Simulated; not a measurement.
All numbers below come from DFT PBE, scalar-relativistic, plane waves, PAW. Settings of the last relaxation (6-atom cell): 420 eV, 12×12×4 k points, Gaussian smearing of 0.02 eV, no spin polarisation.

Formation energies are uncorrected and refer to the elements' standard structures at the same level.

Question: Give a relaxed trial structure of a trigonal narrow-gap semiconductor made of Al, In and Sb, with a gap near 0.4 eV, a formation energy near −0.14 eV/atom and a density near 4.60 g/cm³, in a cell of 6 atoms. Its symmetry should be P3m1 (No. 156).

Answer: Al2InSb3, space group P3m1 (No. 156). Al on its first site has 4 Sb at 2.68–2.73 Å; around Al on its second site lie 4 Sb at 2.70–2.73 Å; In is surrounded by 4 Sb at 2.81–2.86 Å; Sb on its first site is surrounded by 3 Al at 2.73 Å and 1 In at 2.86 Å; 2 more sites not described.

```
Al In Sb
1.0
     4.49333    0.00000    0.00000
    -2.24666    3.89133    0.00000
     0.00000    0.00000   11.02718
Al In Sb
2 1 3
Direct
  0.33333 0.66667 0.41109
  0.66667 0.33333 0.08823
  0.00000 0.00000 0.75167
  0.00000 0.00000 0.01113
  0.33333 0.66667 0.65454
  0.66667 0.33333 0.33333
```

The volume per atom is 32.14 Å³ and the density is 4.60 g/cm³. The energy over the elements is −0.142 eV/atom and the gap on the 12×12×4 mesh of the 6-atom cell is 0.44 eV.

It was reached by relaxing an invented guess, and it needn't be the stable form of this composition. Other answers may fit too; this one was computed.

Spin–orbit coupling, which can matter for Sb, is left out. Kohn–Sham gaps at this level usually fall short of measured ones. The missing spin–orbit coupling can work the other way here. A later test with randomly moved atoms came back to the same energy, though modes that don't fit the test's cell weren't probed.

Wall time of the runs with 6 atoms in the input, where recorded: PBE single point, 2.5 s; PBE cell relaxation, 29 s. They ran on 4 threads of Arm Neoverse V2. Launch command: `dft run input.yaml --threads 4 --pin off --max-ram 8192MiB --backend cpu --events-out ev --progress --plain --runs-dir out`. The times give a sense of scale, and aren't a controlled comparison. The hosts were shared, so the times are rough. The program was a development build.
